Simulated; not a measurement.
All numbers below come from DFT PBE, scalar-relativistic, plane waves, PAW. All cells share a 420 eV cutoff and Γ-centred k meshes spaced about 0.3 Å⁻¹ or finer (0.25 for metals, 2π included). No spin polarisation.

Temperature and zero-point effects are left out.

Compare these two cells of GaBiSe3, each relaxed at this level.

A. Space group R3c (No. 161), trigonal, a = 7.128 Å, c = 18.520 Å. Ga is surrounded by 3 Se at 2.52 Å and 3 Se at 2.90 Å; Bi is surrounded by 3 Se at 2.87 Å and 3 Se at 3.04 Å; around Se lie 1 Ga at 2.52 Å, 1 Bi at 2.87 Å, 1 Ga at 2.90 Å and 1 Bi at 3.04 Å.

B. Space group Amm2 (No. 38), orthorhombic, a = 4.197 Å, b = 7.610 Å, c = 10.204 Å. Ga has 4 Se at 2.41–2.50 Å; around Bi lie 5 Se at 2.80–2.94 Å; Se on a site of symmetry m is surrounded by 1 Ga at 2.41 Å and 2 Bi at 2.94 Å; Se on a site of symmetry mm2 is surrounded by 2 Ga at 2.50 Å and 1 Bi at 2.80 Å.

**Question.** Which form is favoured at zero pressure, and by what margin per atom?

**Answer.** B is lower, by 13 meV/atom. A has the lithium niobate type, space group R3c (No. 161), 27.2 Å³/atom and a gap of 0.58 eV on its mesh; B has space group Amm2 (No. 38), 32.6 Å³/atom and a gap of 0.03 eV. Counting Se atoms around Bi and Ga (those within 1.25 times the shortest such distance or 1.15 times the sum of covalent radii; a plus sign parts nearer from farther groups), A has Ga 3+3, Bi 6 and B has Ga 4, Bi 5. The lower one is the more open, so pressure narrows the difference. Both come from trial cells of a structure search, whose lowest cell (Pm, 33.3 Å³/atom) lies 95 meV/atom below the lower of the two.

These runs have no spin–orbit coupling, which can matter for Bi. Kohn–Sham gaps at this level usually fall short of measured ones. The missing spin–orbit coupling can work the other way here. Small gaps are read on the mesh alone, and bands can cross between its points. Cells relaxed within their symmetry can be saddle points. Some structure types and database cells were kept out of the candidates from the start, so a known form may be missing.

Run times: 3 of the runs behind this (PBE cell relaxation; inputs of 5 to 10 atoms) needed 2.6 to 18 min of wall time each, on one thread of Intel Xeon at 2.7 GHz. Launch command: `dft run input.yaml --threads 1 --pin off --max-ram 2560MiB --backend cpu --events-out ev --progress --plain --runs-dir out`. The hosts were shared, so the times are rough. The program was a development build.
